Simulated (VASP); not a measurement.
# Na: training a machine-learned force field on the fly

Na, P6_3/mmc (no. 194), 36 atoms in the cell. PBE, on-the-fly training of a machine-learned force field; PAW potentials Na (PBE set).

Ensemble: NpT.

## Input

INCAR.step1:
```
ALGO = Fast
EDIFF = 1E-5
ENCUT = 260
GGA = PE
IBRION = 0
ISIF = 3
ISMEAR = -1
ISYM = 0
KPAR = 2
LANGEVIN_GAMMA = 10
LANGEVIN_GAMMA_L = 10
LASPH = T
LCHARG = F
LREAL = Auto
LWAVE = F
MDALGO = 3
ML_LMLFF = T
ML_MODE = train
NCORE = 4
NELM = 60
NSW = 3000
PMASS = 100
POTIM = 2.0
PREC = Normal
RANDOM_SEED = 481588 0 0
SIGMA = 0.05
TEBEG = 99
TEEND = 432
```

INCAR.step2, as INCAR.step1 but for:
```
- NSW = 3000
- TEBEG = 99
- TEEND = 432
+ NSW = 1500
+ TEBEG = 704
+ TEEND = 704
```

INCAR.step3, as INCAR.step2 but for:
```
- NSW = 1500
- TEEND = 704
+ NSW = 3000
+ TEEND = 352
```

INCAR.step4:
```
ALGO = Fast
EDIFF = 1E-5
ENCUT = 260
GGA = PE
ISMEAR = -1
ISYM = 0
KPAR = 2
LASPH = T
LCHARG = F
LREAL = Auto
LWAVE = F
ML_LMLFF = T
ML_MODE = refit
NCORE = 4
NELM = 60
PREC = Normal
SIGMA = 0.05
```

KPOINTS:
```
k-points
0
Monkhorst-Pack
  2 2 1
```

ICONST:
```
LA 1 2 0
LA 1 3 0
LA 2 3 0
LR 1 0
LR 2 0
LR 3 0
S 1 0 0 0 0 0 0
S 0 1 0 0 0 0 0
S 0 0 1 0 0 0 0
S 0 0 0 1 -1 0 0
S 0 0 0 1.0891072 0 -1 0
```

POSCAR.step1:
```
Na
1.0
   11.3010000000      0.0000000000      0.0000000000
   -5.6505000000      9.7869530883      0.0000000000
    0.0000000000      0.0000000000     12.3080000000
Na
36
Direct
    0.2222222222      0.1111111111      0.3750000000
    0.2222222222      0.1111111111      0.8750000000
    0.2222222222      0.4444444444      0.3750000000
    0.2222222222      0.4444444444      0.8750000000
    0.2222222222      0.7777777778      0.3750000000
    0.2222222222      0.7777777778      0.8750000000
    0.5555555556      0.1111111111      0.3750000000
    0.5555555556      0.1111111111      0.8750000000
    0.5555555556      0.4444444444      0.3750000000
    0.5555555556      0.4444444444      0.8750000000
    0.5555555556      0.7777777778      0.3750000000
    0.5555555556      0.7777777778      0.8750000000
    0.8888888889      0.1111111111      0.3750000000
    0.8888888889      0.1111111111      0.8750000000
    0.8888888889      0.4444444444      0.3750000000
    0.8888888889      0.4444444444      0.8750000000
    0.8888888889      0.7777777778      0.3750000000
    0.8888888889      0.7777777778      0.8750000000
    0.1111111111      0.2222222222      0.1250000000
    0.1111111111      0.2222222222      0.6250000000
    0.1111111111      0.5555555556      0.1250000000
    0.1111111111      0.5555555556      0.6250000000
    0.1111111111      0.8888888889      0.1250000000
    0.1111111111      0.8888888889      0.6250000000
    0.4444444444      0.2222222222      0.1250000000
    0.4444444444      0.2222222222      0.6250000000
    0.4444444444      0.5555555556      0.1250000000
    0.4444444444      0.5555555556      0.6250000000
    0.4444444444      0.8888888889      0.1250000000
    0.4444444444      0.8888888889      0.6250000000
    0.7777777778      0.2222222222      0.1250000000
    0.7777777778      0.2222222222      0.6250000000
    0.7777777778      0.5555555556      0.1250000000
    0.7777777778      0.5555555556      0.6250000000
    0.7777777778      0.8888888889      0.1250000000
    0.7777777778      0.8888888889      0.6250000000
```

Commands (each step's output is kept before the next begins):
```
cat potpaw_PBE.64/Na/POTCAR > POTCAR
cp INCAR.step1 INCAR
cp POSCAR.step1 POSCAR
mpirun -np 8 vasp_std > vasp.out
cp ML_ABN ../ML_AB1
cp ML_ABN ML_AB
cp INCAR.step2 INCAR
mpirun -np 8 vasp_std > vasp.out
cp ML_ABN ../ML_AB1
cp CONTCAR POSCAR
cp ML_ABN ML_AB
cp INCAR.step3 INCAR
mpirun -np 8 vasp_std > vasp.out
cp ML_ABN ../ML_AB1
cp ML_FFN ../ML_FFB
cp ML_ABN ML_AB
cp INCAR.step4 INCAR
mpirun -np 8 vasp_std > vasp.out
cp ML_FFN ../ML_FF
```

## Result

- Force error on the training data (eV/Å): 0.0091
- Energy error on the training data (eV/atom): 0.00177
- Steps with first-principles forces: 313
- Steps in all: 7500

Stages of the training:

| From (K) | To (K) | Steps | With first-principles forces | Force error (eV/Å) |
|---|---|---|---|---|
| 99 | 432 | 3000 | 156 | 0.0068 |
| 704 | 704 | 1500 | 115 | 0.0089 |
| 704 | 352 | 3000 | 42 | 0.0091 |

ICONST holds the cell's shape from the second stage on; the first runs without it.

The force field was trained in 7500 steps, 313 of them with a first-principles calculation.

VASP 6.6.1 took 2966 s on 8 cores (Intel Xeon Platinum 8259CL @ 2.50GHz (Skylake/Cascade Lake)), a shared host.
